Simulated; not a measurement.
The calculation used an electronic-structure code, DFT PBE, scalar-relativistic, plane waves, PAW. The screen uses 420 eV, coarse Γ-centred meshes (up to 0.6 Å⁻¹ on the start cell), Gaussian smearing of 0.15 eV, tolerances of 0.08 eV/Å and 0.8 GPa and 16 steps at most, with the symmetry of each start kept. Magnetic atoms start with parallel moments. Energies are free energies per atom, good to about 0.1 eV/atom between metallic cells, end volumes are rough, and groups of ends are read at 0.1 Å.

Two unrelaxed guesses for SrFe₂O₄:

A.

```cif
data_structure
_symmetry_space_group_name_H-M 'P-42m'
_symmetry_Int_Tables_number 111
_cell_length_a 4.6904
_cell_length_b 4.6904
_cell_length_c 4.7509
_cell_angle_alpha 90.000
_cell_angle_beta 90.000
_cell_angle_gamma 90.000
_cell_volume 104.52
loop_
_atom_site_label
_atom_site_type_symbol
_atom_site_symmetry_multiplicity
_atom_site_Wyckoff_symbol
_atom_site_fract_x
_atom_site_fract_y
_atom_site_fract_z
_atom_site_occupancy
Sr1 Sr 1 a 0.00000 0.00000 0.00000 1
Fe1 Fe 2 e 0.00000 0.50000 0.00000 1
O1 O 4 n 0.23815 0.76185 0.23519 1
```

B.

```cif
data_structure
_symmetry_space_group_name_H-M 'P6_322'
_symmetry_Int_Tables_number 182
_cell_length_a 5.2000
_cell_length_b 5.2000
_cell_length_c 8.6000
_cell_angle_alpha 90.000
_cell_angle_beta 90.000
_cell_angle_gamma 120.000
_cell_volume 201.39
loop_
_atom_site_label
_atom_site_type_symbol
_atom_site_symmetry_multiplicity
_atom_site_Wyckoff_symbol
_atom_site_fract_x
_atom_site_fract_y
_atom_site_fract_z
_atom_site_occupancy
Sr1 Sr 2 b 0.00000 0.00000 0.25000 1
Fe1 Fe 4 f 0.66667 0.33333 0.95000 1
O1 O 2 c 0.66667 0.33333 0.75000 1
O2 O 6 g 0.64000 0.64000 0.00000 1
```

Question: Compare their energies before and after the relaxation.

Answer: As given, B is lower by 1.84 eV/atom. Relaxed, B is lower by 0.91 eV/atom, so the order holds. A goes from P-42m at 14.9 Å³/atom to P-42m at 19.1 Å³/atom and gains 1.11 eV/atom. B goes from P6_322 at 14.4 Å³/atom to P6_322 at 15.5 Å³/atom and gains 0.19 eV/atom. The closest pair in A goes from Sr–O at 1.93 Å to Fe–O at 2.02 Å. The closest pair in B goes from Fe–O at 1.72 Å to Fe–O at 1.82 Å. At the end: counting O atoms around Fe and Sr (those within 1.25 times the shortest such distance or 1.15 times the sum of covalent radii; a plus sign parts nearer from farther groups), A has Sr 4, Fe 4 and B has Sr 6+3, Fe 4.

No Hubbard U is applied to the 3d shell of Fe. Other magnetic orders may lie lower.

Of two of the runs behind this (PBE cell relaxation; inputs of 7 to 14 atoms), the shorter took 78 s of wall time and the longer 2.2 min, on one thread of Intel Xeon 6975P-C (Granite Rapids). Launch command: `dft run input.yaml --threads 1 --pin off --max-ram 2560MiB --backend cpu --events-out ev --progress --plain --runs-dir out`. The hosts were shared, so the times are rough. The program was a development build.
